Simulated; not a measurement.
An input:

```yaml
crystal:
  lattice:
    - [2.4089170383, 0.0, 0.0]
    - [0.0, 2.4089170383, 0.0]
    - [0.0, 0.0, 3.4056643641]
  atoms:
    - { symbol: Co, position: [0.0, 0.0, 0.0], spin: 1.7 }
    - { symbol: Co, position: [0.5, 0.5, 0.5], spin: -1.7 }
hamiltonian:
  xc: pbesol
  pseudopotentials:
    kind: paw
    paw:
      Co: "pseudopotentials/Co.paw"
basis:
  ecutwfc: 420
  fft_grid_basis: typed
kpoints:
  mp_grid: { grid: [21, 21, 15], shift: [0, 0, 0] }
magnetization:
  spin_polarized: true
scf:
  occupations: { method: fermi_dirac, width: 0.05 }
```

and its output:

```
Warning: the record states the generating functional pbe (its physics header spells it `PBE`), which answers neither for hamiltonian.xc's functional nor for the pbesol family's — results may be inconsistent (PPs are generated against a specific XC)
Engine: dft, aarch64-unknown-linux-gnu
Pseudopotentials: kind: paw
Pseudopotential: Co, paw, valence charge 17, recommended cutoff 420 eV (normal) 
Functional definition: PBEsol
  exchange = pbesol_x
  correlation = pbesol_c
Crystal: 2 atoms, lattice volume = 19.763 Å³
Basis set: ecut = 420 eV, 371 PW (Γ)
Bands: 23, of which v1, the nominal top of the filled ones, is band 17 counted from 1 (16 counted from 0)
Symmetry: 16 space group operations
Space group: P4/mmm (ITA 123), of the structure as read, at distance tolerance 2.7e-5 Å
Magnetic group: BNS 123.350 (UNI 1010), of the structure as read, at distance tolerance 2.7e-5 Å
k-points: 528 of 6615
Non-local potential: Co, projectors of the file, l = 0: 3, l = 1: 2, l = 2: 3, l = 3: 1
PAW form: soft (Blöchl's): semilocal exchange-correlation on the pseudo side does not see the compensation charge
PAW frozen core: Co, regenerated for the run's functional, and the local potential with it (the file was generated under x = pbe(κ = 0.804, μ = 0.2195149727645171), c = pbe(β = 0.06672455060314922))
PAW one-centre angular grid: Co, 590 points (default); XC on 64 Gauss nodes
Initial density: superposition of atomic densities (chi_scale 0.1, normalization cell)
Starting moments: Σ|m| = 3.4 μB on 2 of 2 sites
Starting magnetic order: antiferromagnet; a translation exchanges its spin sublattices: spin-degenerate at every k-point
Initial wavefunctions: pseudopotential atomic-orbital guess
Functional: x = pbesol(κ = 0.804, μ = 0.12345679012345678), c = pbesol(β = 0.046)
SCF iter   1: F=—  HF=-10186.043946 eV  |F-HF|=—  |Δ(HF+E_count)|=         —  Δρ=2.06e-1 (↑2.06e-1 ↓2.06e-1)  dr2=4.41e0  dr2_m=5.86e0  M=0.000 μB ∫|m|=0.868 μB  β_m=0.30  ethr=3.10e-3  ⟨swp⟩=5.2  Hψ=45865  notcnv=0  defer=15
Mixer restart at iter 1: flushing history
SCF iter   2: F=—  HF=-10184.172480 eV  |F-HF|=—  |Δ(HF+E_count)|=    1.87e0  Δρ=1.23e-1 (↑1.23e-1 ↓1.23e-1)  dr2=3.00e-1  dr2_m=2.64e0  M=0.000 μB ∫|m|=0.922 μB  β_m=0.48  ethr=3.10e-3  ⟨swp⟩=2.8  Hψ=25429  notcnv=0  defer=93
SCF iter   3: F=—  HF=-10185.586651 eV  |F-HF|=—  |Δ(HF+E_count)|=    1.41e0  Δρ=8.11e-2 (↑8.11e-2 ↓8.11e-2)  dr2=5.73e-1  dr2_m=9.55e-1  M=0.000 μB ∫|m|=0.507 μB  β_m=0.52  ethr=8.82e-4  ⟨swp⟩=3.0  Hψ=25399  notcnv=0  defer=93
SCF iter   4: F=—  HF=-10185.703918 eV  |F-HF|=—  |Δ(HF+E_count)|=   1.17e-1  Δρ=1.72e-2 (↑1.72e-2 ↓1.72e-2)  dr2=5.04e-2  dr2_m=3.12e-2  M=0.000 μB ∫|m|=0.156 μB  β_m=0.76  ethr=8.82e-4  ⟨swp⟩=2.6  Hψ=21858  notcnv=0  defer=139
SCF iter   5: F=—  HF=-10185.635316 eV  |F-HF|=—  |Δ(HF+E_count)|=   6.86e-2  Δρ=3.17e-2 (↑3.17e-2 ↓3.17e-2)  dr2=1.22e-1  dr2_m=1.30e-1  M=0.000 μB ∫|m|=0.187 μB  β_m=0.60  ethr=1.48e-4  ⟨swp⟩=3.0  Hψ=27208  notcnv=0  defer=139  recentre
...
iter 1 solved again at ethr=1.00e-12 eV; its pass at ethr=3.10e-3 eV (dr2=8.67e-11 eV) is discarded
SCF iter   1: F=—  HF=-10185.907409 eV  |F-HF|=—  |Δ(HF+E_count)|=         —  Δρ=1.69e-6 (↑1.69e-6 ↓8.10e-7)  dr2=8.76e-11  dr2_m=2.25e-10  M=3.134 μB ∫|m|=3.358 μB  β_m=0.30  ethr=1.00e-12  ⟨swp⟩=2.0  Hψ=104233  notcnv=0
SCF iter   2: F=-10185.907409 eV  HF=-10185.907409 eV  |F-HF|=8.73e-11  |Δ(HF+E_count)|=  1.13e-10  Δρ=1.28e-6 (↑1.07e-6 ↓1.28e-6)  dr2=2.67e-10  dr2_m=1.52e-10  M=3.134 μB ∫|m|=3.358 μB  ethr=1.00e-12  ⟨swp⟩=2.5  Hψ=50177  notcnv=0
SCF 3 converged in 2 iterations: F = -10185.907409 eV  dr2 = 2.67e-10
WARN: the starting moments were not kept: 1 of 2 ended reversed and 1 kept their direction, counting a site from 0.1 of the cell's largest site moment. The largest reversed, site 1 (counted from 0, in the order of the report's site_moments_mub), started with -1.7 μB and closes at +1.6e0 μB in its sphere. The starting moments cancel, and the net magnetisation is 3.2e0 μB in size, over 0.1 of its absolute magnetisation of 3.3e0 μB. The SCF closed on another magnetic arrangement than the starting moments describe; that does not show which of the two is lower. This SCF took its magnetisation from a saved state (the deck's checkpoint.read, a session's seed or a resume), or from the single point or search that the run made first, and not from the starting moments. Where the run's atoms have moved since that state, how it is taken is a key of its own (checkpoint.density_extrapolation: follow_atoms, where typed, takes the whole of its magnetisation to them with its atoms, but for some exceptions; the density_extrapolation keyword of a session's seed is the same key). To be rid of a resumed run's state, run its deck in a fresh run directory. To be rid of the state of a single point that the run made first, give starting moments in the input or, where a deck that gives them still makes one, type scf.lower_state_search: off. To try another start, run it without that state.
SCF converged after 2 iterations
Magnetization: 3.1338 μB (18.5669 up, 15.4331 down)
Absolute magnetization: 3.3590 μB (∫|ρ↑−ρ↓|, with the PAW one-centre terms)
Spin contamination: 0.0375 ħ² per cell (⟨S²⟩ above its minimum at these occupations)
Per-site moments (μB) at R_I (Å): [(1.6186965696255067, 0.9935238766983394), (1.618701433729517, 0.9935238766983394)]
Free energy (F): -10185.907409 eV
Harris-Foulkes:  -10185.907409 eV  (|F-HF|=8.73e-11)
Internal energy: -10185.889951 eV  (E = F + TS)
E sigma→0 (E₀):  -10185.898680 eV
Entropy (-TS):   -0.017458 eV (-8.729 meV/atom)
Fermi energy:    20.779156 eV
--- Per-component energies (eV) ---
  E_band       = -420.755811
  E_kinetic    = 913.560944
  E_local      = -5394.431280  (includes V_loc(G=0)·N_el)
  E_nonlocal   = 911.245612
  E_hartree    = 2268.018851
  E_xc         = -317.692590
  E_vxc        = -411.954176  (∫ρ·V_xc dr)
  E_paw        = -2965.729885  (= ΣΔE_a)
  E_vpaw       = -975.215080  (= ΣTr[D̂ρ^β])
  E_aug_tail   = 0.000182  (compensation charges beyond the density's cutoff)
  E_ewald      = -5601.238623
  E_core_change = 0.376838  (= ΣΔE_core)
  E_smearing   = -0.017458  (= −TS)
  E_closure    = -0.000000  (closes the sum)
  Σ components = -10185.907409   (vs F -10185.907409, Δ=0.00e0)
--- Band table (eV; the first three rows and the last of 1056) ---
  k-point 0 ↑: bands = ["-75.0967", "-74.9856", "-38.6561", "-38.3949", "-38.3949", "-38.2286", "-38.2286", "-38.2284", "11.0507", "14.9448", "15.6476", "17.9309", "17.9309", "17.9333", "19.2270", "19.2298", "20.1578", "20.5308", "20.5308", "23.3439", "31.3104", "36.4164", "36.4164"]
  k-point 1 ↑: bands = ["-75.0954", "-74.9868", "-38.6517", "-38.3931", "-38.3931", "-38.2333", "-38.2305", "-38.2305", "11.1145", "14.9594", "15.6700", "17.9053", "17.9521", "17.9521", "19.2039", "19.2368", "20.1472", "20.4912", "20.4912", "23.0358", "31.7029", "36.5179", "36.5179"]
  k-point 2 ↑: bands = ["-75.0918", "-74.9904", "-38.6386", "-38.3877", "-38.3877", "-38.2479", "-38.2358", "-38.2358", "11.3044", "14.9980", "15.7364", "17.8228", "18.0154", "18.0154", "19.1281", "19.2658", "20.1160", "20.3765", "20.3765", "22.2644", "32.7297", "36.8185", "36.8185"]
  k-point 527 ↓: bands = ["-73.0178", "-73.0177", "-36.6346", "-36.6317", "-36.6060", "-36.6022", "-36.4785", "-36.4781", "17.1993", "17.2020", "18.1330", "18.1513", "18.5233", "18.5447", "20.9073", "20.9102", "22.2941", "22.2944", "29.1165", "29.4737", "30.0770", "30.5158", "32.5998"]
```

Command:

```sh
dft run input.yaml --threads 2 --pin off --max-ram 5120MiB --backend cpu --events-out ev --progress --plain --runs-dir out
```

On 2 threads of Arm Neoverse V2 (shared host) this took about 98 s of wall time and 190 s of CPU time.
